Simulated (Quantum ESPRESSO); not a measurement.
# Simulated XPS, UPS and emission spectra of KZnF3

What would valence photoemission of KZnF3 look like, and what sets its shape?

Calculated with Quantum ESPRESSO 7.5; DFT, PBE, plane waves, ultrasoft GBRV pseudopotentials, scalar-relativistic, in the first sound run; inputs show where later runs differ.

This is a report of a sequence of runs, with most program output left out.

## 1. Set-up

It takes space group Pm-3m (No. 221, cubic). The conventional cell has a = 4.050 Å, b = 4.050 Å, c = 4.050 Å, α = 90.00°, β = 90.00°, γ = 90.00°. Zn has 6 F at 2.02 Å nearest. Nearest to K lie 12 F at 2.86 Å. F has 2 Zn at 2.02 Å and 4 K at 2.86 Å nearest. Farther neighbours and most contacts between anions are not listed.

## 2. The base run: self-consistent run

First the self-consistent run; potential, DOS and bands follow from it in later steps.

Contents of scf.in:

```
&control
  calculation = 'scf'
  prefix = 'pes'
  outdir = './tmp'
  pseudo_dir = './pp'
  tprnfor = .true.
  tstress = .true.
/
&system
  ibrav = 0
  nat = 5
  ntyp = 3
  ecutwfc = 40.0
  ecutrho = 200.0
  occupations = 'smearing'
  nbnd = 39
  smearing = 'fd'
  degauss = 0.00147
/
&electrons
  conv_thr = 3e-08
  mixing_beta = 0.5
  electron_maxstep = 120
/
ATOMIC_SPECIES
Zn 65.3800 zn_pbe_v1.uspp.F.UPF
K 39.0983 k_pbe_v1.4.uspp.F.UPF
F 18.9984 f_pbe_v1.4.uspp.F.UPF
CELL_PARAMETERS angstrom
 4.050000000 0.000000000 0.000000000
 0.000000000 4.050000000 0.000000000
 0.000000000 0.000000000 4.050000000
ATOMIC_POSITIONS crystal
Zn 0.500000000 0.500000000 0.500000000
K 0.000000000 0.000000000 0.000000000
F 0.500000000 0.000000000 0.500000000
F 0.000000000 0.500000000 0.500000000
F 0.500000000 0.500000000 0.000000000
K_POINTS automatic
6 6 6 0 0 0
```

Launch:

```console
$ OMP_NUM_THREADS=1 mpirun -n 4 pw.x -nk 4 -in scf.in > scf.out
```

Elapsed: 7 s, on 4 MPI ranks of Arm Neoverse V1, shared host; 28 s of CPU time.

Numbers from this step:

```yaml
free_energy: -9045.7353 eV
fermi_energy: 6.816 eV
pressure: 3.952 GPa
gap_on_the_k_mesh: 3.854 eV
```

At this level the gap is 3.85 eV on the k-mesh of the self-consistent run, which can miss the band edges.

## 3. The base run: levels for the DOS

The levels for the density of states are solved on the fixed potential, without another SCF cycle.

nscf.in, as its differences from scf.in of step 2:

```diff
@@ -1,3 +1,3 @@
 &control
-  calculation = 'scf'
+  calculation = 'nscf'
   prefix = 'pes'
@@ -5,4 +5,3 @@
   pseudo_dir = './pp'
-  tprnfor = .true.
-  tstress = .true.
+  verbosity = 'high'
 /
@@ -23,2 +22,3 @@
   electron_maxstep = 120
+  diago_full_acc = .true.
 /
@@ -39,2 +39,2 @@
 K_POINTS automatic
-6 6 6 0 0 0
+10 10 10 0 0 0
```

Launch:

```console
$ OMP_NUM_THREADS=1 mpirun -n 4 pw.x -nk 4 -in nscf.in > nscf.out
```

The job ended after 19 s (4 MPI ranks).

## 4. Projected DOS and spectra

projwfc.x splits the states by atom and shell, which the spectra need, since each shell has its own cross section.

Contents of projwfc.in:

```
&projwfc
  prefix = 'pes'
  outdir = './tmp'
  filpdos = 'pes'
  ngauss = 0
  degauss = 0.00735
  DeltaE = 0.05
  Emin = -29.18
  Emax = 18.82
/
```

Launch:

```console
$ OMP_NUM_THREADS=1 mpirun -n 4 projwfc.x -nk 4 -in projwfc.in > projwfc.out
```

Elapsed: 1.6 s, on 4 MPI ranks.

Numbers from this step:

- zero of energy: valence-band maximum
- gap from the DOS mesh: 3.853 eV
- share of occupied states in no projected shell: 0.002 of the occupied states in the window

The DOS has structure finer than the step of the table below, so its rows give means over 2 eV, whole bins alone (the curve runs from -28.8 to 14.0 eV). Peaks (eV: height): total -27.0: 10.2, -21.0: 16.9, -10.5: 24.1, -2.0: 16.7; F 2p -4.7: 3.00, -4.2: 4.82, -2.0: 12.4, -1.7: 13.3; Zn 3d -5.1: 2.33, -4.7: 2.09, -3.9: 6.32, -2.0: 3.75; K 3p -10.5: 23.4; Zn 4p -21.1: 1.12, 9.1: 0.946, 9.4: 0.995, 11.1: 0.898.

DOS against E, zero at the valence-band maximum; means over each step; 7 of 10 lines; values in states/eV/cell:

```
E (eV)   total     F 2p    Zn 3d     K 3p    Zn 4p    Zn 4s     K 4p
   -26   0.390   4.2e-4   2.5e-5        0   0.0136   1.4e-4   0.0138
   -24       0        0        0        0        0        0        0
   -22    2.20   4.0e-4   0.0102  0.00104    0.139   0.0388   0.0876
   -20   0.800   7.3e-5  0.00952   1.5e-4   0.0341   6.6e-4  0.00310
   -18       0        0        0        0        0        0        0
   -16       0        0        0        0        0        0        0
   -14       0        0        0        0        0        0        0
   -12  2.6e-5        0        0   2.5e-5        0        0        0
   -10    3.00   0.0324  0.00209     2.91   0.0238  0.00115   0.0242
    -8       0        0        0        0        0        0        0
    -6    1.39    0.750    0.495        0   0.0136    0.108   0.0142
    -4    4.68     1.82     2.67        0    0.110   0.0255   0.0328
    -2    7.14     5.38     1.50        0   0.0764   0.0223   0.0669
     0   0.785    0.463    0.303        0  0.00753  0.00305   7.0e-4
     2       0        0        0        0        0        0        0
     4  0.0769  0.00515   4.6e-5        0  0.00392   0.0326  0.00618
     6   0.450   0.0690  0.00145        0   0.0390    0.166   0.0753
     8   0.777   0.0981  0.00116        0    0.187    0.181   0.0888
    10    2.88    0.138   5.1e-4        0    0.635    0.200    0.250
    12    3.51   0.0804   4.5e-4        0    0.327    0.186    0.305
```

Simulated valence spectra by photon energy, shown to 13 eV, since a deeper line would dwarf them at some energies; the 100 % can be that line's tail at the edge; this run's widths, added to any smearing of the DOS itself: Gaussian 0.6 eV, Lorentzian 0.2 eV. Table of intensity by binding energy, zero at the valence-band maximum; values in % of the maximum within 13 eV:

```
binding energy (eV)  21.2 eV  100 eV  1486.7 eV  5950 eV  9251.7 eV
               -1.0    0.783   0.923      0.703    0.411      0.408
               -0.5     1.76    2.13       1.65    0.861      0.791
                0.0     6.69    8.41       6.79     3.28       2.84
                0.5     12.3    15.4       12.5     6.42       5.88
                1.0     20.7    23.2       15.9     8.86       8.68
                1.5     65.9    64.6       32.0     16.6       15.5
                2.0     98.0    98.7       53.1     28.0       26.2
                2.5     48.8    54.0       36.8     21.5       21.3
                3.0     15.5    24.7       26.2     13.9       12.8
                3.5     17.8    40.3       51.9     23.3       18.8
                4.0     37.1    66.8       76.0     34.9       28.9
                4.5     30.7    45.9       45.5     23.4       21.8
                5.0     21.6    31.5       31.0     19.2       21.3
                5.5     17.2    22.7       21.1     20.3       28.5
                6.0     7.76    8.78       7.26     11.1       17.7
                6.5     1.80    2.17       1.98     2.57       3.86
                7.0    0.701   0.985       1.09     1.02       1.28
                7.5    0.450   0.690      0.898    0.815      0.954
                8.0    0.328   0.567      0.892    0.837      0.940
                8.5    0.255   0.536       1.06     1.04       1.12
                9.0    0.205   0.624       1.60     1.59       1.67
                9.5        -    1.13       3.65     3.67       3.75
               10.0        -    6.67       25.0     25.0       25.1
               10.5        -    25.8       98.2     98.2       98.2
               11.0        -    10.0       37.8     37.9       37.9
               11.5        -    1.34       4.76     4.84       4.94
               12.0        -   0.521       1.69     1.79       1.90
               12.5        -   0.322      0.966     1.09       1.21
```

Maxima picked by a test of local sharpness, so broad peaks and shoulders can be missing; peaks within 0.45 eV of a curve's cut are left out. Valence peaks, by row:

```
photon energy (eV)  binding energy (eV)  height (% of the maximum within 13 eV)  main shell  its share (%)
              21.2                4.135                                   38.79        F 2p          84.38
              21.2                1.935                                     100        F 2p           96.6
               100                27.03                                   9.159        K 3s          98.88
               100                21.08                                   39.61        F 2s          98.51
               100                10.53                                   26.29        K 3p          96.05
               100                4.035                                   67.05       Zn 3d          62.05
               100                1.935                                     100        F 2p          77.76
              1487                27.03                                   99.22        K 3s           99.5
              1487                21.08                                     189        F 2s          98.75
              1487                10.53                                     100        K 3p          98.72
              1487                3.935                                   76.83       Zn 3d          93.33
              1487                1.985                                   53.24       Zn 3d           70.2
              5950                27.03                                   444.6        K 3s          99.72
              5950                21.08                                   456.1        F 2s          98.61
              5950                10.53                                     100        K 3p           97.5
              5950                5.385                                   20.68       Zn 4s          48.61
              5950                3.985                                   35.05       Zn 3d          85.13
              5950                2.085                                   28.25       Zn 3d          55.45
              9252                27.03                                   735.9        K 3s          99.76
              9252                21.08                                   637.5        F 2s          98.41
              9252                10.53                                     100        K 3p          96.54
              9252                5.535                                   28.65       Zn 4s          75.02
              9252                3.985                                   28.97       Zn 3d          76.77
              9252                2.085                                   26.72       Zn 3d          43.69
```

The intensity has structure finer than the step of the table below, so its rows give means over 1 eV, whole bins alone (the curve runs from -28.8 to 1.39 eV). Peaks (eV: height): Zn L-alpha -3.9: 99.9; F K -4.2: 33.8, -1.9: 99.9.

Shapes are the site's partial DOS without matrix elements, which overweights lines from ligand s bands. Intensity against emission energy less the core level's binding energy, zero at the valence-band maximum; means over each step; values in % of the unpolarised maximum:

```
emission energy less the core level's binding energy (eV)  Zn L-alpha     F K
                                                      -28      0.0582  0.0117
                                                      -27      0.0657  0.0299
                                                      -26      0.0710  0.0132
                                                      -25      0.0799  0.0131
                                                      -24      0.0940  0.0142
                                                      -23       0.124  0.0157
                                                      -22       0.289  0.0193
                                                      -21       0.837  0.0268
                                                      -20       0.291  0.0220
                                                      -19       0.173  0.0245
                                                      -18       0.173  0.0279
                                                      -17       0.191  0.0321
                                                      -16       0.219  0.0374
                                                      -15       0.257  0.0443
                                                      -14       0.308  0.0536
                                                      -13       0.379  0.0671
                                                      -12       0.482  0.0936
                                                      -11       0.676   0.499
                                                      -10       0.886   0.410
                                                       -9        1.23   0.206
                                                       -8        1.97   0.317
                                                       -7        3.98   0.741
                                                       -6        15.2    7.74
                                                       -5        47.8    19.5
                                                       -4        89.6    26.7
                                                       -3        54.8    17.7
                                                       -2        51.0    80.7
                                                       -1        26.1    24.7
                                                        0        11.8    6.23
```

Sums over each group's atoms; left-over states aren't shared out by site. Site centres, by row:

```
group  element  shell  occupied states  centre of occupied part (eV)  centre up to the window's top (eV)
  Zn1       Zn     4s           0.3996                        -8.182                               5.466
  Zn1       Zn     4p           0.8812                        -12.72                               5.461
  Zn1       Zn     3d            9.989                        -3.402                              -3.393
   K2        K     3s             1.82                        -27.03                              -27.03
   K2        K     4s           0.1702                           -13                               8.564
   K2        K     3p            5.815                        -10.55                              -10.55
   K2        K     4p           0.5307                        -13.24                               4.348
   F3        F     2s            5.428                        -20.71                              -18.13
   F3        F     2p            16.89                        -2.701                              -2.109
```

Recipe: projected DOS times atomic cross section and asymmetry factor (linear light, 0° from the polarisation), occupied states only, a Lorentzian width of 0.2 eV growing by 0 eV per eV of binding energy, and a resolution of 0.6 eV. Curves are cut 10 eV under the photon energy, above any shell that the free atom's threshold puts out of reach, or at the lower edge of the window: 9.5 eV at 21.2 eV, 28.8 eV at 100 eV, 28.8 eV at 1486.7 eV, 28.8 eV at 5950 eV and 28.8 eV at 9251.7 eV. Matrix elements of the solid and inelastic losses aren't modelled, nor non-dipole terms, which matter above 3 keV.

How the area divides among the shells (%):

```
shell  21.2 eV  100 eV  1486.7 eV  5950 eV  9251.7 eV
Zn 4s      0.0     0.1        0.7      2.4        3.1
Zn 3d      7.7    32.3       31.2      7.2        3.8
 K 3s      0.0     2.4       15.0     37.2       43.5
 K 3p      0.0     6.8       15.3      8.3        5.8
 F 2s      0.0    11.9       32.6     43.2       42.6
 F 2p     92.0    46.5        4.8      1.2        0.7
```

## 5. The base run: bands

The bands are solved at chosen points on the fixed potential.

bands.in, as its differences from nscf.in of step 3:

```diff
@@ -1,3 +1,3 @@
 &control
-  calculation = 'nscf'
+  calculation = 'bands'
   prefix = 'pes'
@@ -38,3 +38,12 @@
 F 0.500000000 0.500000000 0.000000000
-K_POINTS automatic
-10 10 10 0 0 0
+K_POINTS crystal
+92
+ 0.00000000 0.00000000 0.00000000 1
+ 0.00000000 0.03333333 0.00000000 1
+ 0.00000000 0.06666667 0.00000000 1
+ 0.00000000 0.10000000 0.00000000 1
+ 0.00000000 0.13333333 0.00000000 1
+ 0.00000000 0.16666667 0.00000000 1
+ ! [... 84 more points ...]
+ 0.50000000 0.50000000 0.03333333 1
+ 0.50000000 0.50000000 0.00000000 1
```

Launch:

```console
$ OMP_NUM_THREADS=1 mpirun -n 4 pw.x -nk 4 -in bands.in > bands.out
```

Wall time 28 s (4 MPI ranks).

Numbers from this step:

```
gap on the path              : 3.853 eV
least direct gap on the path : 5.673 eV
valence top on path          : 0.0012 eV
```

Electronic bands along the path, in eV, zero at the valence-band maximum; v1 is the highest filled band, c1 the lowest empty one:

```
          point     v4     v3     v2     v1    c1
              Γ  -2.03  -1.82  -1.82  -1.82  3.85
0.47 of the way  -1.98  -1.80  -1.78  -1.78  4.85
              X  -1.99  -1.68  -1.68  -1.59  6.62
0.47 of the way  -1.89  -1.73  -1.64  -0.71  7.12
              M  -1.77  -1.77  -1.47   0.00  8.10
0.47 of the way  -1.87  -1.81  -1.79  -0.92  6.03
              Γ  -2.03  -1.82  -1.82  -1.82  3.85
0.47 of the way  -1.99  -1.78  -1.14  -1.14  6.20
              R  -1.45  -1.45   0.00   0.00  8.48
0.53 of the way  -1.72  -1.61  -1.22  -0.58  7.47
              X  -1.99  -1.68  -1.68  -1.59  6.62
      jump to R  -1.45  -1.45   0.00   0.00  8.48
0.53 of the way  -1.69  -1.46  -1.05   0.00  8.24
              M  -1.77  -1.77  -1.47   0.00  8.10
```

At this level the gap is 3.85 eV on the path.

On this path the gap is indirect, 3.85 eV, with the valence top at R and the conduction bottom at Γ. The least direct gap is 5.67 eV.

## 6. With LDA: self-consistent run

This step: DFT, LDA, plane waves, ultrasoft GBRV pseudopotentials, scalar-relativistic (Quantum ESPRESSO 7.5).

The run is repeated with LDA on the same cell, to see how much the levels hang on the functional.

scf.in, as its differences from that of step 2:

```diff
@@ -25,5 +25,5 @@
 ATOMIC_SPECIES
-Zn 65.3800 zn_pbe_v1.uspp.F.UPF
-K 39.0983 k_pbe_v1.4.uspp.F.UPF
-F 18.9984 f_pbe_v1.4.uspp.F.UPF
+Zn 65.3800 zn_lda_v1.uspp.F.UPF
+K 39.0983 k_lda_v1.4.uspp.F.UPF
+F 18.9984 f_lda_v1.4.uspp.F.UPF
 CELL_PARAMETERS angstrom
```

Launch:

```console
$ OMP_NUM_THREADS=1 mpirun -n 4 pw.x -nk 4 -in scf.in > scf.out
```

Elapsed: 6.8 s, on 4 MPI ranks.

This step gave:

```
free energy       : -9038.8971 eV
Fermi energy      : 6.156 eV
pressure          : -5.306 GPa
gap on the k-mesh : 3.606 eV
```

Between step 2 and this run (LDA ultrasoft GBRV and potentials gbrv-LDA-1.5) the value for the pressure moves from 3.95 GPa to -5.31 GPa.

## 7. With LDA: levels for the DOS

nscf.in, as its differences from that of step 3:

```diff
@@ -25,5 +25,5 @@
 ATOMIC_SPECIES
-Zn 65.3800 zn_pbe_v1.uspp.F.UPF
-K 39.0983 k_pbe_v1.4.uspp.F.UPF
-F 18.9984 f_pbe_v1.4.uspp.F.UPF
+Zn 65.3800 zn_lda_v1.uspp.F.UPF
+K 39.0983 k_lda_v1.4.uspp.F.UPF
+F 18.9984 f_lda_v1.4.uspp.F.UPF
 CELL_PARAMETERS angstrom
```

Launch:

```console
$ OMP_NUM_THREADS=1 mpirun -n 4 pw.x -nk 4 -in nscf.in > nscf.out
```

Run time: 19 s. Hardware: 4 MPI ranks; 74 s of CPU time.

## 8. Projected DOS and spectra

projwfc.in, as its differences from that of step 4:

```diff
@@ -7,4 +7,4 @@
   DeltaE = 0.05
-  Emin = -29.18
-  Emax = 18.82
+  Emin = -29.84
+  Emax = 18.16
 /
```

Launch:

```console
$ OMP_NUM_THREADS=1 mpirun -n 4 projwfc.x -nk 4 -in projwfc.in > projwfc.out
```

Wall time 1.6 s (4 MPI ranks); 6.3 s of CPU time.

Numbers from this step:

* gap from the DOS mesh: 3.605 eV
* share of occupied states in no projected shell: 0.0024 of the occupied states in the window

Side by side:

```
                  quantity  this run  base run  difference
gap from the DOS mesh (eV)     3.605     3.853      -0.248
```

One result that differs is the gap from the DOS mesh, 3.60 eV against 3.85 eV.

## 9. With LDA: bands

bands.in, as its differences from that of step 5:

```diff
@@ -25,5 +25,5 @@
 ATOMIC_SPECIES
-Zn 65.3800 zn_pbe_v1.uspp.F.UPF
-K 39.0983 k_pbe_v1.4.uspp.F.UPF
-F 18.9984 f_pbe_v1.4.uspp.F.UPF
+Zn 65.3800 zn_lda_v1.uspp.F.UPF
+K 39.0983 k_lda_v1.4.uspp.F.UPF
+F 18.9984 f_lda_v1.4.uspp.F.UPF
 CELL_PARAMETERS angstrom
```

Launch:

```console
$ OMP_NUM_THREADS=1 mpirun -n 4 pw.x -nk 4 -in bands.in > bands.out
```

Run time: 29 s. Hardware: 4 MPI ranks.

This step gave:

```
gap on the path              : 3.605 eV
least direct gap on the path : 5.392 eV
valence top on path          : 0.0015 eV
```

Electronic bands along the path, in eV, zero at the valence-band maximum; v1 is the highest filled band, c1 the lowest empty one:

```
          point     v4     v3     v2     v1    c1
              Γ  -2.00  -1.79  -1.79  -1.79  3.61
0.47 of the way  -1.96  -1.82  -1.75  -1.75  4.62
              X  -1.97  -1.67  -1.67  -1.65  6.42
0.47 of the way  -1.87  -1.71  -1.61  -0.73  6.92
              M  -1.76  -1.76  -1.42   0.00  7.91
0.47 of the way  -1.85  -1.78  -1.77  -0.92  5.80
              Γ  -2.00  -1.79  -1.79  -1.79  3.61
0.47 of the way  -1.98  -1.74  -1.14  -1.14  5.97
              R  -1.41  -1.41   0.00   0.00  8.25
0.53 of the way  -1.69  -1.57  -1.23  -0.59  7.26
              X  -1.97  -1.67  -1.67  -1.65  6.42
      jump to R  -1.41  -1.41   0.00   0.00  8.25
0.53 of the way  -1.66  -1.42  -1.08   0.00  8.03
              M  -1.76  -1.76  -1.42   0.00  7.91
```

Side by side:

```
                         quantity  this run  base run  difference
             gap on the path (eV)    3.6046    3.8527      -0.248
least direct gap on the path (eV)    5.3918    5.6726      -0.281
```

The two runs differ clearly in the gap on the path: 3.60 eV against 3.85 eV.

At this level the gap is 3.60 eV on the path.

[end of part 1 of 3]

[Logs are printed without paths, hosts, clocks, repeated set-up lines and the standing remarks that a program may print on its own settings, such as how far it seeks lower states.]

[Hosts, paths, dates, database ids (printed as entryN), source tags and the programs' standing remarks are cut or masked in the printed files.]

[Maps of the electrostatic potential energy from the unnamed code leave out the sawtooth potential of an applied field or a dipole correction, so their vacuum need not be flat; work functions include it.]

[Peak lists hold at most the 14 tallest peaks of each spectrum; further lines can be left out.]
